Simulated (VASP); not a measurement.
A run of VASP 6.6.1 is set up as follows.

INCAR

```
SYSTEM = GePd
PREC = Accurate
ENCUT = 520
EDIFF = 1E-6
ISMEAR = -1
SIGMA = 0.05
LREAL = .FALSE.
LASPH = .TRUE.
NELM = 80
ALGO = Normal
ISIF = 2
LWAVE = .FALSE.
LCHARG = .FALSE.
LMAXMIX = 4
LDAU = .TRUE.
LDAUTYPE = 2
LDAUL = -1 2
LDAUU = 0 3
LDAUJ = 0 0
LDAUPRINT = 1
GGA = PE
```

File KPOINTS:

```
Automatic mesh
0
G
  8 8 8
  0 0 0
```

POSCAR

```
GePd
1.0
    3.1716700000      0.0000000000      0.0000000000
    0.0000000000      3.1716700000      0.0000000000
    0.0000000000      0.0000000000      3.1716700000
Ge Pd
1 1
Direct
    0.0000000000      0.0000000000      0.0000000000
    0.5000000000      0.5000000000      0.5000000000
```

Potentials or basis: VASP PAW PBE potentials, release 64 (Ge_d, Pd).

Command:

```console
$ cat potpaw_PBE.64/Ge_d/POTCAR potpaw_PBE.64/Pd/POTCAR > POTCAR
$ mpirun -np 1 vasp_std > vasp.out
```

**Question.** Predict the band gap on the k mesh.

**Answer.** None (metal or under the smearing width).

**Question.** Predict the pressure.

**Answer.** -2.5 GPa.

Eigenvalues of the final occupation matrices:
| site | spin | trace | eigenvalues |
| --- | --- | --- | --- |
| site 2 d | 1 | 4.48 | 0.88 0.88 0.88 0.92 0.92 |
| site 2 d | 2 | 4.48 | 0.88 0.88 0.88 0.92 0.92 |

Caveat: U without spin polarisation on a metal has little footing; the U is typed as a test and isn't derived for this compound.

The PBE+U single point behind this (2 atoms in its input) took 6.6 s on one MPI rank of Intel Xeon Platinum 8488C (Sapphire Rapids). The host was shared with other jobs.
